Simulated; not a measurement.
# Ba started on an F site and F started on a Ba site in perovskite LiBaF3, 40 atoms, charge 0

Aim: let the atoms about the defect relax, then read the frontier levels by PBEsol, HSE06 and r²SCAN.

Method: density functional theory, PAW datasets, plane waves.

**1. The system as built**

40 atoms (24 F, 8 Ba, 8 Li); a = 7.917 Å, b = 7.917 Å, c = 7.917 Å, α = 90.00°, β = 90.00°, γ = 90.00°. All atoms were shaken off their sites by about 0.02 Å along each axis. Defect site 1: (0.250, 0.250, 0.500). Defect site 2: (0.000, 0.000, 0.000).

Steps to follow: (2) PBEsol relaxation at the single k point (¼, ¼, ¼), on 8 threads of Intel Xeon 6975P-C; (3) HSE06 single point at the single k point (¼, ¼, ¼), on 8 threads of Intel Xeon 6975P-C; (4) r²SCAN single point at the single k point (¼, ¼, ¼), on 8 threads of Intel Xeon 6975P-C.

**2. PBEsol relaxation in the fixed cell**

Input file in.yaml:

```yaml
crystal:
  lattice:
    - [7.917162, 0.000000, 0.000000]
    - [0.000000, 7.917162, 0.000000]
    - [0.000000, 0.000000, 7.917162]
  atoms:
    - { symbol: F, position: [0.999125, 0.999448, 0.001068] }
    - { symbol: F, position: [0.248389, 0.253010, 0.000863] }
    - { symbol: F, position: [0.246216, 0.748130, 0.003826] }
    - { symbol: F, position: [0.249515, 0.747245, 0.497824] }
    - { symbol: F, position: [0.749243, 0.251781, 0.998123] }
    - { symbol: F, position: [0.750577, 0.247939, 0.496065] }
    - { symbol: F, position: [0.746694, 0.748388, 0.998094] }
    - { symbol: F, position: [0.749859, 0.756412, 0.498574] }
    - { symbol: F, position: [0.999088, 0.250716, 0.251822] }
    - { symbol: F, position: [0.000457, 0.254843, 0.750390] }
    - { symbol: F, position: [0.996940, 0.749052, 0.253868] }
    - { symbol: F, position: [0.997532, 0.755953, 0.744458] }
    - { symbol: F, position: [0.499445, 0.252712, 0.255601] }
    - { symbol: F, position: [0.503280, 0.254337, 0.747386] }
    - { symbol: F, position: [0.497653, 0.747140, 0.248686] }
    - { symbol: F, position: [0.500892, 0.751058, 0.747728] }
    - { symbol: F, position: [0.247248, 0.999520, 0.251175] }
    - { symbol: F, position: [0.252476, 0.999912, 0.749459] }
    - { symbol: F, position: [0.255961, 0.502001, 0.254491] }
    - { symbol: F, position: [0.251182, 0.500652, 0.751596] }
    - { symbol: F, position: [0.748930, 0.997736, 0.248781] }
    - { symbol: F, position: [0.750755, 0.997812, 0.751331] }
    - { symbol: F, position: [0.749222, 0.502654, 0.249939] }
    - { symbol: F, position: [0.749189, 0.498601, 0.751850] }
    - { symbol: Ba, position: [0.002318, 0.999891, 0.499885] }
    - { symbol: Ba, position: [0.002979, 0.501840, 0.999143] }
    - { symbol: Ba, position: [0.003827, 0.498546, 0.503445] }
    - { symbol: Ba, position: [0.497183, 0.997128, 0.998815] }
    - { symbol: Ba, position: [0.501416, 0.997007, 0.496710] }
    - { symbol: Ba, position: [0.501037, 0.500250, 0.001690] }
    - { symbol: Ba, position: [0.500461, 0.504440, 0.503436] }
    - { symbol: Ba, position: [0.245470, 0.250197, 0.499453] }
    - { symbol: Li, position: [0.247563, 0.250380, 0.250296] }
    - { symbol: Li, position: [0.248469, 0.248920, 0.750645] }
    - { symbol: Li, position: [0.248227, 0.744464, 0.246955] }
    - { symbol: Li, position: [0.250676, 0.749053, 0.750932] }
    - { symbol: Li, position: [0.747152, 0.251707, 0.251097] }
    - { symbol: Li, position: [0.749443, 0.246704, 0.746694] }
    - { symbol: Li, position: [0.756732, 0.748229, 0.248164] }
    - { symbol: Li, position: [0.750616, 0.753792, 0.747931] }
  symmetry: { detect: false }
kpoints:
  mp_grid: { grid: [1, 1, 1], shift: [0.25, 0.25, 0.25] }
hamiltonian:
  xc: pbesol
scf:
  occupations: { method: fermi_dirac, width: 0.01 }
relax:
  f_tol: 0.03
  max_steps: 80
  escape_saddle: false
  adjacent_minimum: "off"
output:
  forces: true
  eigenvalues: true
  populations: true
```

Command:

```console
$ dft run in.yaml --threads 8 --pin off --max-ram 13300MiB --runs-dir r --events-out ev --progress --plain
```

Standard output:

```text
Pseudopotentials: kind: paw
Functional definition: PBEsol
  exchange = pbesol_x
  correlation = pbesol_c
Crystal: 40 atoms, lattice volume = 496.259 Å³
Basis set: ecut = 420 eV, 9771 PW (Γ), exchange–correlation on 108×108×108 points (8 copies of the dense FFT grid, shifted against one another)
Bands: 176, of which v1, the nominal top of the filled ones, is band 136 counted from 1 (135 counted from 0)
Symmetry: 1 space group operations
k-points: 1
Non-local potential: F, projectors of the file, l = 0: 2, l = 1: 2, l = 2: 1
Non-local potential: Ba, projectors of the file, l = 0: 3, l = 1: 2, l = 2: 2, l = 3: 2
Non-local potential: Li, projectors of the file, l = 0: 3, l = 1: 2, l = 2: 1
PAW form: soft (Blöchl's): semilocal exchange-correlation on the pseudo side does not see the compensation charge
PAW frozen core: F, regenerated for the run's functional, and the local potential with it (the file was generated under x = pbe(κ = 0.804, μ = 0.2195149727645171), c = pbe(β = 0.06672455060314922))
PAW frozen core: Ba, regenerated for the run's functional, and the local potential with it (the file was generated under x = pbe(κ = 0.804, μ = 0.2195149727645171), c = pbe(β = 0.06672455060314922))
PAW one-centre angular grid: F, 110 points (default); XC on 64 Gauss nodes
PAW one-centre angular grid: Ba, 194 points (default); XC on 64 Gauss nodes
PAW one-centre angular grid: Li, 110 points (default); XC on 64 Gauss nodes
Initial density: superposition of atomic densities (neutral atoms: chi_scale 0, normalization atom), corrected by the library's trained network
Initial wavefunctions: pseudopotential atomic-orbital guess
Functional: x = pbesol(κ = 0.804, μ = 0.12345679012345678), c = pbesol(β = 0.046)
SCF iter   1: F=—  HF=-67787.427294 eV  |F-HF|=—  |Δ(HF+E_count)|=         —  Δρ=4.10e-2  dr2=9.08e0  ethr=1.77e-3  ⟨swp⟩=9.0  Hψ=1011  notcnv=0  defer=24
preconditioner: auto → Resta (q_TF=auto, 2.468 Å⁻¹)  ε∞=4.2  [insulator: Δε(μ)=0.044 eV  Ē_g=14.659 eV  σ=0.010 eV  W_gap=0.80  n_scr=122 (ndim 8)  ℏωp=26.0 eV  f_vac=0.006  D(μ)=36.06/eV (n_scr^D=388)  ε∞_Penn≈4.2]
SCF iter   2: F=—  HF=-67787.237753 eV  |F-HF|=—  |Δ(HF+E_count)|=   1.90e-1  Δρ=2.02e-2  dr2=2.80e0  ethr=1.77e-3  ⟨swp⟩=3.0  Hψ=309  notcnv=0  defer=35
[... 16 lines of SCF cycles left out ...]
SCF iter  19: F=—  HF=-67786.998987 eV  |F-HF|=—  |Δ(HF+E_count)|=   1.96e-3  Δρ=3.41e-3  dr2=1.78e-2  ethr=9.42e-7  ⟨swp⟩=2.0  Hψ=142  notcnv=0  defer=35
SCF iter  20: F=—  HF=-67786.998896 eV  |F-HF|=—  |Δ(HF+E_count)|=   9.12e-5  Δρ=2.29e-3  dr2=1.56e-2  ethr=9.42e-7  ⟨swp⟩=2.0  Hψ=237  notcnv=0  defer=35
[... from here the SCF cycle lines were not kept, up to the last twenty ...]
relax step   1: F+E_penalty+E_count = -67786.99852975 eV  Δ(F+E_penalty+E_count) = +0.000e0 eV  max|allowed force component| = 8.224e0 eV/Å  Δτ_max = 0.0000 Å  (25 SCF iters, dr2 threshold 2.25e-5 eV, accepted)
[... from here on, the SCF cycles and remarks between the steps are left out ...]
relax step   2: F+E_penalty+E_count = -67793.01840064 eV  Δ(F+E_penalty+E_count) = -6.020e0 eV  max|allowed force component| = 5.660e0 eV/Å  Δτ_max = 0.1998 Å  (17 SCF iters, dr2 threshold 1.00e-4 eV, accepted)
relax step   3: F+E_penalty+E_count = -67797.26827601 eV  Δ(F+E_penalty+E_count) = -4.250e0 eV  max|allowed force component| = 2.247e0 eV/Å  Δτ_max = 0.1950 Å  (8 SCF iters, dr2 threshold 1.00e-4 eV, accepted)
relax step   4: F+E_penalty+E_count = -67798.76743881 eV  Δ(F+E_penalty+E_count) = -1.499e0 eV  max|allowed force component| = 7.116e-1 eV/Å  Δτ_max = 0.1924 Å  (7 SCF iters, dr2 threshold 1.00e-4 eV, accepted)
relax step   5: F+E_penalty+E_count = -67799.20142732 eV  Δ(F+E_penalty+E_count) = -4.340e-1 eV  max|allowed force component| = 8.127e-1 eV/Å  Δτ_max = 0.1956 Å  (6 SCF iters, dr2 threshold 5.08e-5 eV, accepted)
relax step   6: F+E_penalty+E_count = -67799.93159917 eV  Δ(F+E_penalty+E_count) = -7.302e-1 eV  max|allowed force component| = 9.277e-1 eV/Å  Δτ_max = 0.1959 Å  (6 SCF iters, dr2 threshold 6.62e-5 eV, accepted)
relax step   7: F+E_penalty+E_count = -67800.75727193 eV  Δ(F+E_penalty+E_count) = -8.257e-1 eV  max|allowed force component| = 9.635e-1 eV/Å  Δτ_max = 0.1959 Å  (6 SCF iters, dr2 threshold 1.00e-4 eV, accepted)
relax step   8: F+E_penalty+E_count = -67801.50075659 eV  Δ(F+E_penalty+E_count) = -7.435e-1 eV  max|allowed force component| = 6.937e-1 eV/Å  Δτ_max = 0.1961 Å  (6 SCF iters, dr2 threshold 1.00e-4 eV, accepted)
relax step   9: F+E_penalty+E_count = -67801.92582946 eV  Δ(F+E_penalty+E_count) = -4.251e-1 eV  max|allowed force component| = 5.538e-1 eV/Å  Δτ_max = 0.2000 Å  (6 SCF iters, dr2 threshold 1.00e-4 eV, accepted)
relax step  10: F+E_penalty+E_count = -67802.19777522 eV  Δ(F+E_penalty+E_count) = -2.719e-1 eV  max|allowed force component| = 4.070e-1 eV/Å  Δτ_max = 0.2000 Å  (5 SCF iters, dr2 threshold 1.00e-4 eV, accepted)
relax step  11: F+E_penalty+E_count = -67802.39512439 eV  Δ(F+E_penalty+E_count) = -1.973e-1 eV  max|allowed force component| = 3.818e-1 eV/Å  Δτ_max = 0.1945 Å  (6 SCF iters, dr2 threshold 8.95e-5 eV, accepted)
relax step  12: F+E_penalty+E_count = -67802.50382005 eV  Δ(F+E_penalty+E_count) = -1.087e-1 eV  max|allowed force component| = 1.162e-1 eV/Å  Δτ_max = 0.2000 Å  (5 SCF iters, dr2 threshold 7.87e-5 eV, accepted)
relax step  13: F+E_penalty+E_count = -67802.51680214 eV  Δ(F+E_penalty+E_count) = -1.298e-2 eV  max|allowed force component| = 3.140e-1 eV/Å  Δτ_max = 0.2000 Å  (8 SCF iters, dr2 threshold 1.25e-6 eV, accepted)
relax step  14: F+E_penalty+E_count = -67802.52943067 eV  Δ(F+E_penalty+E_count) = -1.263e-2 eV  max|allowed force component| = 8.878e-2 eV/Å  Δτ_max = 0.0513 Å  (5 SCF iters, dr2 threshold 9.13e-6 eV, accepted)
relax step  15: F+E_penalty+E_count = -67802.54930674 eV  Δ(F+E_penalty+E_count) = -1.988e-2 eV  max|allowed force component| = 6.649e-2 eV/Å  Δτ_max = 0.2000 Å  (8 SCF iters, accepted)
relax step  16: F+E_penalty+E_count = -67802.56930154 eV  Δ(F+E_penalty+E_count) = -1.999e-2 eV  max|allowed force component| = 1.407e-1 eV/Å  Δτ_max = 0.1961 Å  (8 SCF iters, accepted)
relax step  17: F+E_penalty+E_count = -67802.58397459 eV  Δ(F+E_penalty+E_count) = -1.467e-2 eV  max|allowed force component| = 4.808e-1 eV/Å  Δτ_max = 0.1962 Å  (7 SCF iters, dr2 threshold 1.11e-5 eV, accepted)
relax step  18: F+E_penalty+E_count = -67802.69790739 eV  Δ(F+E_penalty+E_count) = -1.139e-1 eV  max|allowed force component| = 1.949e-1 eV/Å  Δτ_max = 0.2000 Å  (5 SCF iters, dr2 threshold 1.00e-4 eV, accepted)
relax step  19: F+E_penalty+E_count = -67802.77531632 eV  Δ(F+E_penalty+E_count) = -7.741e-2 eV  max|allowed force component| = 2.146e-1 eV/Å  Δτ_max = 0.1956 Å  (7 SCF iters, dr2 threshold 6.24e-6 eV, accepted)
relax step  20: F+E_penalty+E_count = -67802.81231936 eV  Δ(F+E_penalty+E_count) = -3.700e-2 eV  max|allowed force component| = 2.805e-1 eV/Å  Δτ_max = 0.1941 Å  (6 SCF iters, dr2 threshold 7.57e-6 eV, accepted)
relax step  21: F+E_penalty+E_count = -67802.88927873 eV  Δ(F+E_penalty+E_count) = -7.696e-2 eV  max|allowed force component| = 9.175e-2 eV/Å  Δτ_max = 0.2000 Å  (5 SCF iters, dr2 threshold 7.87e-5 eV, accepted)
relax step  22: F+E_penalty+E_count = -67802.94426606 eV  Δ(F+E_penalty+E_count) = -5.499e-2 eV  max|allowed force component| = 1.290e-1 eV/Å  Δτ_max = 0.2000 Å  (8 SCF iters, dr2 threshold 9.01e-7 eV, accepted)
relax step  23: F+E_penalty+E_count = -67802.97865445 eV  Δ(F+E_penalty+E_count) = -3.439e-2 eV  max|allowed force component| = 1.597e-1 eV/Å  Δτ_max = 0.1949 Å  (7 SCF iters, dr2 threshold 1.78e-6 eV, accepted)
relax step  24: F+E_penalty+E_count = -67803.04214894 eV  Δ(F+E_penalty+E_count) = -6.349e-2 eV  max|allowed force component| = 1.069e-1 eV/Å  Δτ_max = 0.2000 Å  (6 SCF iters, dr2 threshold 2.55e-5 eV, accepted)
relax step  25: F+E_penalty+E_count = -67803.10592234 eV  Δ(F+E_penalty+E_count) = -6.377e-2 eV  max|allowed force component| = 1.754e-1 eV/Å  Δτ_max = 0.1980 Å  (7 SCF iters, dr2 threshold 5.12e-6 eV, accepted)
relax step  26: F+E_penalty+E_count = -67803.18146579 eV  Δ(F+E_penalty+E_count) = -7.554e-2 eV  max|allowed force component| = 3.378e-1 eV/Å  Δτ_max = 0.1953 Å  (7 SCF iters, dr2 threshold 1.38e-5 eV, accepted)
relax step  27: F+E_penalty+E_count = -67803.30874556 eV  Δ(F+E_penalty+E_count) = -1.273e-1 eV  max|allowed force component| = 2.979e-1 eV/Å  Δτ_max = 0.2000 Å  (6 SCF iters, dr2 threshold 1.00e-4 eV, accepted)
relax step  28: F+E_penalty+E_count = -67803.44960355 eV  Δ(F+E_penalty+E_count) = -1.409e-1 eV  max|allowed force component| = 5.888e-1 eV/Å  Δτ_max = 0.1949 Å  (7 SCF iters, dr2 threshold 6.90e-5 eV, accepted)
relax step  29: F+E_penalty+E_count = -67803.67499291 eV  Δ(F+E_penalty+E_count) = -2.254e-1 eV  max|allowed force component| = 3.875e-1 eV/Å  Δτ_max = 0.1950 Å  (6 SCF iters, dr2 threshold 1.00e-4 eV, accepted)
relax step  30: F+E_penalty+E_count = -67803.85854486 eV  Δ(F+E_penalty+E_count) = -1.836e-1 eV  max|allowed force component| = 3.691e-1 eV/Å  Δτ_max = 0.1984 Å  (5 SCF iters, dr2 threshold 6.50e-5 eV, accepted)
relax step  31: F+E_penalty+E_count = -67804.05288938 eV  Δ(F+E_penalty+E_count) = -1.943e-1 eV  max|allowed force component| = 3.923e-1 eV/Å  Δτ_max = 0.2000 Å  (6 SCF iters, dr2 threshold 5.90e-5 eV, accepted)
relax step  32: F+E_penalty+E_count = -67804.21395339 eV  Δ(F+E_penalty+E_count) = -1.611e-1 eV  max|allowed force component| = 2.018e-1 eV/Å  Δτ_max = 0.1995 Å  (5 SCF iters, dr2 threshold 1.00e-4 eV, accepted)
relax step  33: F+E_penalty+E_count = -67804.32976269 eV  Δ(F+E_penalty+E_count) = -1.158e-1 eV  max|allowed force component| = 1.177e-1 eV/Å  Δτ_max = 0.2000 Å  (6 SCF iters, dr2 threshold 1.08e-5 eV, accepted)
relax step  34: F+E_penalty+E_count = -67804.37884426 eV  Δ(F+E_penalty+E_count) = -4.908e-2 eV  max|allowed force component| = 1.791e-1 eV/Å  Δτ_max = 0.1730 Å  (7 SCF iters, dr2 threshold 3.67e-6 eV, accepted)
relax step  35: F+E_penalty+E_count = -67804.38160787 eV  Δ(F+E_penalty+E_count) = -2.764e-3 eV  max|allowed force component| = 1.408e-1 eV/Å  Δτ_max = 0.0954 Å  (6 SCF iters, dr2 threshold 1.09e-5 eV, accepted)
relax step  36: F+E_penalty+E_count = -67804.39700021 eV  Δ(F+E_penalty+E_count) = -1.539e-2 eV  max|allowed force component| = 3.336e-2 eV/Å  Δτ_max = 0.0412 Å  (5 SCF iters, dr2 threshold 1.22e-5 eV, accepted)
relax step  37: F+E_penalty+E_count = -67804.39760675 eV  Δ(F+E_penalty+E_count) = -6.065e-4 eV  max|allowed force component| = 1.037e-2 eV/Å  Δτ_max = 0.0142 Å  (7 SCF iters, accepted)
SCF converged after 7 iterations
Free energy (F): -67804.397607 eV
Harris-Foulkes:  -67804.397607 eV  (|F-HF|=5.57e-9)
Internal energy: -67804.397607 eV  (E = F + TS)
E sigma→0 (E₀):  -67804.397607 eV
Fermi energy:    8.830512 eV
--- Per-component energies (eV) ---
  E_band       = -1152.580888
  E_kinetic    = 6540.931533
  E_local      = -15868.739705  (includes V_loc(G=0)·N_el)
  E_nonlocal   = 1978.030091
  E_hartree    = 5924.370646
  E_xc         = -3343.991550
  E_vxc        = -3677.954783  (∫ρ·V_xc dr)
  E_paw        = -45932.553393  (= ΣΔE_a)
  E_vpaw       = -1973.638210  (= ΣTr[D̂ρ^β])
  E_aug_tail   = 0.048998  (compensation charges beyond the density's cutoff)
  E_ewald      = -17104.724315
  E_core_change = 2.230088  (= ΣΔE_core)
  E_smearing   = -0.000000  (= −TS)
  E_closure    = 0.000000  (closes the sum)
  Σ components = -67804.397607   (vs F -67804.397607, Δ=0.00e0)
--- Forces (eV/Å), atoms counted from 1 ---
  atom   1  F      0.00176695    -0.00070546     0.00048420
  atom   2  F     -0.00251279    -0.00147789     0.00648124
[... 6 atoms left out ...]
  atom   9  F     -0.00032029     0.00009444    -0.00045907
[... 3 atoms left out ...]
  atom  13  F     -0.00037498     0.00172602     0.00151533
[... 3 atoms left out ...]
  atom  17  F     -0.00187070     0.00011783     0.00157958
  atom  18  F     -0.00311099    -0.00868105    -0.00119037
[... 2 atoms left out ...]
  atom  21  F      0.00065848     0.00059674    -0.00260685
[... 3 atoms left out ...]
  atom  25  Ba     0.00105638    -0.00222744     0.00126027
  atom  26  Ba    -0.00114226     0.00698889    -0.00096318
[... 1 atom left out ...]
  atom  28  Ba    -0.00215252    -0.00530191    -0.00001243
[... 1 atom left out ...]
  atom  30  Ba    -0.00216630     0.00279506    -0.00457873
[... 1 atom left out ...]
  atom  32  Ba     0.01037405     0.00060677    -0.00401121
  atom  33  Li     0.00047811    -0.00011335    -0.00063324
[... 2 atoms left out ...]
  atom  36  Li     0.00471188     0.00351237     0.00132150
  atom  37  Li     0.00063687    -0.00122635     0.00634097
[... 3 atoms left out ...]
  max |Σ_I F_I| component: 9.51e-5 eV/Å
--- Band table (eV) ---
  k-point 0: bands = [... 124 lower levels ..., "4.7278", "4.7500", "4.7671", "4.8087", "4.8435", "4.8618", "4.8958", "4.9696", "4.9990", "5.0562", "5.1194", "5.3561", "12.3049", "12.5522", "12.6658", "13.0124", "13.0638", "13.1089", "13.5397", "13.6340", "13.7577", "13.7847", "13.8966", "13.9921", ... 28 higher levels ...]
--- Relaxed structure (37 steps of the walk, 37 accepted, 0 SCFs on fresh bases) ---
  F+E_penalty+E_count = -67804.39760675 eV   max|allowed force component| = 1.037e-2 eV/Å
  atoms:
    - { symbol: F, position: [0.995498410536881, 1.249837019723782, 0.1840657410202438] }
    - { symbol: F, position: [0.3286095560022525, 0.24827039686653335, 0.011182271593326836] }
[... 6 atoms left out ...]
    - { symbol: F, position: [1.2068873522720986, 0.25575825458525886, 0.45279592544621766] }
[... 3 atoms left out ...]
    - { symbol: F, position: [0.508078573401214, 0.25665289138101355, 0.2900108729631023] }
[... 3 atoms left out ...]
    - { symbol: F, position: [0.2691411071252499, 0.9954604729265363, 0.23282002400497587] }
[... 3 atoms left out ...]
    - { symbol: F, position: [0.7618301731870337, 0.9988636405715997, 0.2115324831041219] }
[... 3 atoms left out ...]
    - { symbol: Ba, position: [0.006258141408037885, 0.9832569691265258, 0.43058762794026334] }
[... 6 atoms left out ...]
    - { symbol: Ba, position: [0.1944373177900513, 0.2027997387775542, 0.752930218648923] }
    - { symbol: Li, position: [0.25459959522842646, 0.24818819756691862, 0.22536325241230512] }
[... 7 atoms left out; the next input holds them all, rounded ...]
--- Löwdin populations: 40 sites ---
  site symbol       q [e]
     0      F      7.7445
     1      F      7.7533
[... 6 atoms left out ...]
     8      F      7.7529
[... 3 atoms left out ...]
    12      F      7.7470
[... 3 atoms left out ...]
    16      F      7.7481
[... 3 atoms left out ...]
    20      F      7.7395
[... 3 atoms left out ...]
    24     Ba      8.1347
[... 6 atoms left out ...]
    31     Ba      8.1414
    32     Li      2.2959
[... 7 atoms left out ...]
  spilling = 0.009445 (of n_electrons = 272.000000)
```

Run time: 64 s. Hardware: 8 threads of Intel Xeon 6975P-C, shared host; peak memory 0.95 GiB.

Step by step, one in 2:

| accepted step | energy change (eV) | largest force component (eV/Å) | SCF cycles |
| --- | --- | --- | --- |
| 1 | 0.000 | 8.224 | 25 |
| 3 | -10.270 | 2.247 | 8 |
| 5 | -12.203 | 0.813 | 6 |
| 7 | -13.759 | 0.963 | 6 |
| 9 | -14.927 | 0.554 | 6 |
| 11 | -15.397 | 0.382 | 6 |
| 13 | -15.518 | 0.314 | 8 |
| 15 | -15.551 | 0.066 | 8 |
| 17 | -15.585 | 0.481 | 7 |
| 19 | -15.777 | 0.215 | 7 |
| 21 | -15.891 | 0.092 | 5 |
| 23 | -15.980 | 0.160 | 7 |
| 25 | -16.107 | 0.175 | 7 |
| 27 | -16.310 | 0.298 | 6 |
| 29 | -16.676 | 0.387 | 6 |
| 31 | -17.054 | 0.392 | 6 |
| 33 | -17.331 | 0.118 | 6 |
| 35 | -17.383 | 0.141 | 6 |
| 37 | -17.399 | 0.010 | 7 |

Largest shifts, less the median shift:

| atom | shift (Å) | dx | dy | dz |
| --- | --- | --- | --- | --- |
| Li34 | 4.027 | -3.005 | -1.018 | 2.480 |
| F1 | 2.613 | -0.084 | 1.994 | 1.686 |
| F9 | 2.424 | 1.590 | 0.052 | 1.829 |
| Ba32 | 2.319 | -0.460 | -0.364 | 2.244 |
| F10 | 1.204 | -0.664 | -0.125 | 0.997 |
| F5 | 0.709 | -0.623 | -0.076 | 0.329 |
| F2 | 0.662 | 0.580 | -0.026 | 0.319 |
| F18 | 0.656 | 0.486 | -0.392 | -0.199 |

The shell about the placed atom Ba32 (Å):

| atom | before (Å) | after (Å) | own shift (Å) |
| --- | --- | --- | --- |
| F10 | 2.777 | 2.285 | 0.983 |
| F18 | 2.801 | 2.293 | 0.804 |
| F2 | 3.948 | 2.332 | 0.641 |
| F9 | 2.766 | 2.415 | 2.289 |
| F20 | 2.814 | 2.443 | 0.296 |
| F14 | 2.832 | 2.567 | 0.456 |
| Li34 | 1.989 | 3.428 | 3.846 |
| Ba25 | 2.763 | 3.428 | 0.565 |

Top filled level 5.356 eV, lowest empty level 12.305 eV: 6.95 eV apart at the single k point (¼, ¼, ¼).

[end of part 1 of 3]
